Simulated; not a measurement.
# SiF₇: start and end of a relaxation

The guess for SiF₇ was made by a generator: random cell by space group and Wyckoff sites (Cmmm, No. 65). The dimensions are guesses.

start.xyz

```xyz
8
Lattice="2.5361 -2.5806 0.0000 2.5361 2.5806 0.0000 0.0000 0.0000 7.7306" Properties=species:S:1:pos:R:3 pbc="T T T"
Si    0.0000    0.0000    0.0000
F     2.5361    0.9397    5.7538
F     2.5361   -0.9397    5.7538
F     2.5361   -0.9397    1.9768
F     2.5361    0.9397    1.9768
F     2.5361    0.0000    3.3241
F     2.5361    0.0000    4.4065
F     2.5361    0.0000    0.0000
```

Level of theory: DFT PBE, scalar-relativistic, plane waves, PAW. Cutoff 420 eV, Gaussian smearing, Γ-centred meshes. Cell and atoms relax first on a coarse mesh, the cell is then made exact in the group found at 0.06 to 0.08 Å, and last on a converged mesh; the steps can't lower the symmetry of their start. No spin polarisation.

end.xyz

```xyz
8
Lattice="1.8120 -4.9885 0.0000 1.8120 4.9885 0.0000 0.0000 0.0000 8.6986" Properties=species:S:1:pos:R:3 pbc="T T T"
Si    0.0000    0.0000    0.0000
F     1.8120    3.8192    7.5216
F     1.8120   -3.8192    7.5216
F     1.8120   -3.8192    1.1770
F     1.8120    3.8192    1.1770
F     1.8120    0.0000    3.6479
F     1.8120    0.0000    5.0507
F     1.8120    0.0000    0.0000
```

The symmetry stays Cmmm (No. 65). The volume per atom grows by 55.4 %, from 12.6 to 19.7 Å³. The shortest distance goes from 1.08 Å (F–F) to 1.40 Å (F–F). The end is written in a standard setting, so origin, axes and order of atoms can differ from the start's.

For SiF₇, the volume per atom is 19.7 Å³, the density is 1.7 g/cm³ and the energy over the elements is −1.82 eV/atom. The gap on the 10×10×4 mesh of the 8-atom cell is 0 eV (a metal).

The zero of energy is the elements' standard structures at the same level (F₂ as a molecule); no fitted shifts are applied.

The last run used Gaussian smearing of 0.10 eV. Weakly bound directions are ill-defined at this level, which has no dispersion term. An odd number of electrons in the primitive cell allows no gap without spin; a larger cell or a magnetic state could open one. The cell is a metal run without spin, though a test with spin on the coarse mesh kept 1.0 μB a cell, so a magnetic state probably lies lower. A structure relaxed within its symmetry needn't be a true minimum. Another cell of the same search, in P23, lies 147 meV/atom lower, so this cell isn't the stable form at this level.

Time and hardware: 7 of the runs behind this (inputs of 8 to 16 atoms; 1 unconverged or failed) lasted 24 s to 10 min of wall time each (median 75 s), on one thread of Arm Neoverse V2. Of these: PBE single point (2 runs, 8 atoms), 24 to 32 s each; PBE cell relaxation (4 runs, 8 to 16 atoms), 64 s to 10 min each. Launch command: `dft run input.yaml --threads 1 --pin off --max-ram 2560MiB --backend cpu --events-out ev --progress --plain --runs-dir out`. This isn't a like-for-like benchmark. The hosts were shared, and the program was a development build.
